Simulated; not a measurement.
# ZnBr₂ (P2_1) at 3 levels of theory

One geometry, relaxed with PBE; plane waves with PAW potentials, scalar-relativistic. No spin polarisation. Gaps are the least over mesh and band path; pressure is positive in compression.

```yaml
crystal:
  lattice:
    - [7.81768, 0.00000, 0.00000]
    - [0.00000, 6.61822, 0.00000]
    - [-1.22487, 0.00000, 7.76109]
  atoms:
    - { symbol: Zn, position: [0.35916, 0.27229, 0.05473] }
    - { symbol: Zn, position: [0.64084, 0.77229, 0.94527] }
    - { symbol: Zn, position: [0.04341, 0.97410, 0.34832] }
    - { symbol: Zn, position: [0.95659, 0.47410, 0.65168] }
    - { symbol: Br, position: [0.60217, 0.50838, 0.15023] }
    - { symbol: Br, position: [0.39783, 0.00838, 0.84976] }
    - { symbol: Br, position: [0.32905, 0.12199, 0.33536] }
    - { symbol: Br, position: [0.11771, 0.49622, 0.94463] }
    - { symbol: Br, position: [0.88229, 0.99623, 0.05537] }
    - { symbol: Br, position: [0.67095, 0.62199, 0.66464] }
    - { symbol: Br, position: [0.88257, 0.12712, 0.55696] }
    - { symbol: Br, position: [0.11743, 0.62712, 0.44304] }
```

```tsv
level	cutoff (eV)	k mesh	gap (eV)	pressure (GPa)
PBE	420	4×4×4	3.09	0.0
r2SCAN	500	4×4×4	3.68	-1.3
LDA	420	4×4×4	2.83	-3.2
```

The cell was found from a structure generator's guess, not taken from experiment.

Wall times with 12 atoms in the input, where recorded: PBE cell relaxation, 46 s; LDA single point, 2.6 min; PBE single point, 2.8 min; r2SCAN single point, 4.4 min. They ran on 4 threads of Arm Neoverse V2. The times give a sense of scale, and aren't a controlled comparison. The hosts were shared, so the times are rough. The program was a development build.
